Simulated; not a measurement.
input.yaml

```yaml
crystal:
  lattice:
    - [0.0, 5.0250036896, 5.0250036896]
    - [5.0250036896, 0.0, 5.0250036896]
    - [5.0250036896, 5.0250036896, 0.0]
  atoms:
    - { symbol: Sr, position: [0.125, 0.125, 0.125] }
    - { symbol: Sr, position: [0.875, 0.875, 0.875] }
hamiltonian:
  xc: revpbe
  pseudopotentials:
    kind: paw
    paw:
      Sr: "pseudopotentials/Sr.paw"
basis:
  ecutwfc: 420
  fft_grid_basis: typed
kpoints:
  mp_grid: { grid: [7, 7, 7], shift: [0, 0, 0] }
magnetization:
  spin_polarized: false
scf:
  occupations: { method: fermi_dirac, width: 0.1 }
  lower_state_search: "off"
output:
  stress: true
  write_density: true
  write_potential: true
  elf: true
  volumetric_format: npy
```

and its output:

```
Engine: dft, aarch64-unknown-linux-gnu
Pseudopotentials: kind: paw
Pseudopotential: Sr, paw, valence charge 10, recommended cutoff 420 eV (normal) 
Functional definition: revPBE
  parameter kappa = 1.245
  parameter beta = 0.06672455060314922
  exchange = pbe_x(kappa = kappa, mu = beta*pi^2/3)
  correlation = pbe_c(beta = beta)
Crystal: 2 atoms, lattice volume = 253.769 Å³
Basis set: ecut = 420 eV, 4957 PW (Γ)
Bands: 14, of which v1, the nominal top of the filled ones, is band 10 counted from 1 (9 counted from 0)
Symmetry: 48 space group operations
Space group: Fd-3m (ITA 227), of the structure as read, at distance tolerance 6.3e-5 Å
k-points: 20 of 343
Non-local potential: Sr, projectors of the file, l = 0: 3, l = 1: 2, l = 2: 2
PAW form: soft (Blöchl's): semilocal exchange-correlation on the pseudo side does not see the compensation charge
PAW frozen core: Sr, regenerated for the run's functional, and the local potential with it (the file was generated under x = pbe(κ = 0.804, μ = 0.2195149727645171), c = pbe(β = 0.06672455060314922))
PAW one-centre angular grid: Sr, 110 points (default); XC on 64 Gauss nodes
Initial density: superposition of atomic densities (neutral atoms: chi_scale 0, normalization atom), corrected by the library's trained network
Initial wavefunctions: pseudopotential atomic-orbital guess
Functional: x = revpbe(κ = 1.245, μ = 0.2195149727645171), c = pbe(β = 0.06672455060314922)
SCF iter   1: F=—  HF=-7096.353499 eV  |F-HF|=—  |Δ(HF+E_count)|=         —  Δρ=1.02e-3  dr2=7.00e-3  ethr=1.77e-3  ⟨swp⟩=11.6  Hψ=4974  notcnv=0
automatic band count: the SCF goes on with 18 bands, as 14 were too few: the levels above may hold too much charge
SCF iter   2: F=—  HF=-7096.361704 eV  |F-HF|=—  |Δ(HF+E_count)|=   8.20e-3  Δρ=4.03e-4  dr2=2.41e-3  ethr=3.50e-5  ⟨swp⟩=2.9  Hψ=804  notcnv=0
SCF iter   3: F=—  HF=-7096.363362 eV  |F-HF|=—  |Δ(HF+E_count)|=   1.66e-3  Δρ=1.49e-4  dr2=2.08e-4  ethr=1.20e-5  ⟨swp⟩=2.0  Hψ=451  notcnv=0
SCF iter   4: F=—  HF=-7096.363613 eV  |F-HF|=—  |Δ(HF+E_count)|=   2.50e-4  Δρ=6.56e-5  dr2=1.03e-5  ethr=1.04e-6  ⟨swp⟩=3.1  Hψ=749  notcnv=0
SCF iter   5: F=—  HF=-7096.363577 eV  |F-HF|=—  |Δ(HF+E_count)|=   3.58e-5  Δρ=1.53e-5  dr2=7.67e-7  ethr=5.14e-8  ⟨swp⟩=2.2  Hψ=626  notcnv=0
SCF iter   6: F=-7096.363582 eV  HF=-7096.363582 eV  |F-HF|=1.87e-7  |Δ(HF+E_count)|=   5.55e-6  Δρ=3.65e-6  dr2=5.58e-8  ethr=5.00e-10  ⟨swp⟩=15.7  Hψ=3094  notcnv=0
SCF 1 converged in 6 iterations: F = -7096.363582 eV  dr2 = 5.58e-8
SCF converged after 6 iterations
Free energy (F): -7096.363582 eV
Harris-Foulkes:  -7096.363582 eV  (|F-HF|=1.87e-7)
Internal energy: -7096.264517 eV  (E = F + TS)
E sigma→0 (E₀):  -7096.314050 eV
Entropy (-TS):   -0.099066 eV (-49.533 meV/atom)
Fermi energy:    1.066293 eV
--- Per-component energies (eV) ---
  E_band       = -371.325784
  E_kinetic    = 476.705749
  E_local      = -2078.222637  (includes V_loc(G=0)·N_el)
  E_nonlocal   = 405.819871
  E_hartree    = 609.236177
  E_xc         = -339.574598
  E_vxc        = -313.493576  (∫ρ·V_xc dr)
  E_paw        = -5398.312954  (= ΣΔE_a)
  E_vpaw       = -80.612335  (= ΣTr[D̂ρ^β])
  E_aug_tail   = -0.000002  (compensation charges beyond the density's cutoff)
  E_ewald      = -771.820151
  E_core_change = -0.095972  (= ΣΔE_core)
  E_smearing   = -0.099066  (= −TS)
  E_closure    = 0.000000  (closes the sum)
  Σ components = -7096.363582   (vs F -7096.363582, Δ=0.00e0)
--- Stress (GPa, compression-positive) ---
       -0.151464      -0.000000       0.000000
        0.000000      -0.151464       0.000000
       -0.000000      -0.000000      -0.151464
  P = ⅓ Tr σ = -0.1515 GPa (-1.515 kbar)
--- Band table (eV; the first three rows and the last of 20) ---
  k-point 0: bands = ["-36.7467", "-36.7401", "-18.7054", "-18.7054", "-18.7054", "-18.6634", "-18.6634", "-18.6634", "-1.4313", "1.6633", "1.6633", "1.6633", "1.9703", "1.9703", "2.3619", "2.3619", "2.3619", "4.0674"]
  k-point 1: bands = ["-36.7464", "-36.7403", "-18.7061", "-18.7061", "-18.7049", "-18.6641", "-18.6627", "-18.6627", "-1.3395", "1.4719", "1.6719", "1.6719", "1.9737", "1.9737", "2.1682", "2.3824", "2.3824", "4.0332"]
  k-point 2: bands = ["-36.7458", "-36.7409", "-18.7077", "-18.7077", "-18.7035", "-18.6656", "-18.6612", "-18.6612", "-1.0811", "0.9643", "1.7038", "1.7038", "1.8922", "1.9432", "1.9432", "2.4809", "2.4809", "3.8054"]
  k-point 19: bands = ["-36.7438", "-36.7429", "-18.7130", "-18.7118", "-18.6887", "-18.6805", "-18.6572", "-18.6560", "-0.1926", "0.1730", "1.0850", "1.3284", "1.8487", "1.8937", "2.1599", "2.5039", "3.0023", "3.2256"]
```

Run time: the revPBE equation of state behind this (2 atoms in its input) needed 3.2 s (wall time) on 2 threads of Arm Neoverse V1. The host was shared, and the program was a development build.
